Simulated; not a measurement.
Computed with DFT PBE, scalar-relativistic, plane waves, PAW. All cells share a 420 eV cutoff and Γ-centred k meshes spaced at most about 0.3 Å⁻¹ (about 0.25 or finer for metals, 2π included). No spin polarisation.

All energies are static (0 K, no zero-point motion).

Question: Order these relaxed structures of Tl₂Zn by energy, lowest first, with the energy over the lowest of them.
A.

```cif
data_structure
_symmetry_space_group_name_H-M 'P4/nmm:1'
_symmetry_Int_Tables_number 129
_cell_length_a 4.4948
_cell_length_b 4.4948
_cell_length_c 8.2156
_cell_angle_alpha 90.000
_cell_angle_beta 90.000
_cell_angle_gamma 90.000
_cell_volume 165.98
loop_
_atom_site_label
_atom_site_type_symbol
_atom_site_symmetry_multiplicity
_atom_site_Wyckoff_symbol
_atom_site_fract_x
_atom_site_fract_y
_atom_site_fract_z
_atom_site_occupancy
Zn1 Zn 2 c 0.50000 0.00000 0.27870 1
Tl1 Tl 2 a 0.50000 0.50000 0.00000 1
Tl2 Tl 2 c 0.00000 0.50000 0.36229 1
```

B.

```cif
data_structure
_symmetry_space_group_name_H-M 'P-1'
_symmetry_Int_Tables_number 2
_cell_length_a 3.4609
_cell_length_b 6.2188
_cell_length_c 8.0478
_cell_angle_alpha 73.201
_cell_angle_beta 77.742
_cell_angle_gamma 89.607
_cell_volume 161.76
loop_
_atom_site_label
_atom_site_type_symbol
_atom_site_symmetry_multiplicity
_atom_site_Wyckoff_symbol
_atom_site_fract_x
_atom_site_fract_y
_atom_site_fract_z
_atom_site_occupancy
Zn1 Zn 2 i 0.26253 0.66441 0.96974 1
Tl1 Tl 2 i 0.35928 0.15253 0.78461 1
Tl2 Tl 2 i 0.92848 0.70319 0.62810 1
```

C.

```cif
data_structure
_symmetry_space_group_name_H-M 'I4/mmm'
_symmetry_Int_Tables_number 139
_cell_length_a 4.9540
_cell_length_b 4.9540
_cell_length_c 6.9370
_cell_angle_alpha 90.000
_cell_angle_beta 90.000
_cell_angle_gamma 90.000
_cell_volume 170.25
loop_
_atom_site_label
_atom_site_type_symbol
_atom_site_symmetry_multiplicity
_atom_site_Wyckoff_symbol
_atom_site_fract_x
_atom_site_fract_y
_atom_site_fract_z
_atom_site_occupancy
Zn1 Zn 2 a 0.00000 0.00000 0.00000 1
Tl1 Tl 4 d 0.50000 0.00000 0.25000 1
```

D.

```cif
data_structure
_symmetry_space_group_name_H-M 'P-1'
_symmetry_Int_Tables_number 2
_cell_length_a 5.6537
_cell_length_b 7.0627
_cell_length_c 8.6212
_cell_angle_alpha 107.569
_cell_angle_beta 101.706
_cell_angle_gamma 91.501
_cell_volume 319.95
loop_
_atom_site_label
_atom_site_type_symbol
_atom_site_symmetry_multiplicity
_atom_site_Wyckoff_symbol
_atom_site_fract_x
_atom_site_fract_y
_atom_site_fract_z
_atom_site_occupancy
Zn1 Zn 2 i 0.91664 0.16226 0.47280 1
Zn2 Zn 2 i 0.77411 0.50263 0.42857 1
Tl1 Tl 2 i 0.36835 0.09523 0.33852 1
Tl2 Tl 2 i 0.29637 0.54173 0.23504 1
Tl3 Tl 2 i 0.77867 0.75979 0.16651 1
Tl4 Tl 2 i 0.79245 0.20589 0.08674 1
```

E.

```cif
data_structure
_symmetry_space_group_name_H-M 'P4/mmm'
_symmetry_Int_Tables_number 123
_cell_length_a 4.9168
_cell_length_b 4.9168
_cell_length_c 3.5636
_cell_angle_alpha 90.000
_cell_angle_beta 90.000
_cell_angle_gamma 90.000
_cell_volume 86.15
loop_
_atom_site_label
_atom_site_type_symbol
_atom_site_symmetry_multiplicity
_atom_site_Wyckoff_symbol
_atom_site_fract_x
_atom_site_fract_y
_atom_site_fract_z
_atom_site_occupancy
Zn1 Zn 1 c 0.50000 0.50000 0.00000 1
Tl1 Tl 2 e 0.00000 0.50000 0.50000 1
```

Answer: D (0 meV/atom), B (14 meV/atom), C (64 meV/atom), A (93 meV/atom), E (106 meV/atom). Forms: D P-1; B P-1; C I4/mmm; A P4/nmm; E P4/mmm. Counting all near atoms (those within 1.25 times the shortest distance at each site; a plus sign parts nearer from farther groups; a slash parts the counts of unlike sites): D has Tl 8/10/11/12, Zn 7/3+5; B has Tl 3+4/13, Zn 2+5; C has Tl 4+6, Zn 8; A has Tl 1+4/8+4, Zn 9; E has Tl 4+6, Zn 8+2. Origin: A, C and E, invented; B and D, each invented, then shaken at random and relaxed again. Even the lowest of the cells shown lies +0.07 eV/atom against the elements.

The k mesh leaves some 4 meV/atom of noise in the energy of each metallic cell. These runs have no spin–orbit coupling, which can matter for Tl. Cells relaxed within their symmetry can be saddle points. Some structure types and database cells were kept out of the candidates from the start, so a known form may be missing.
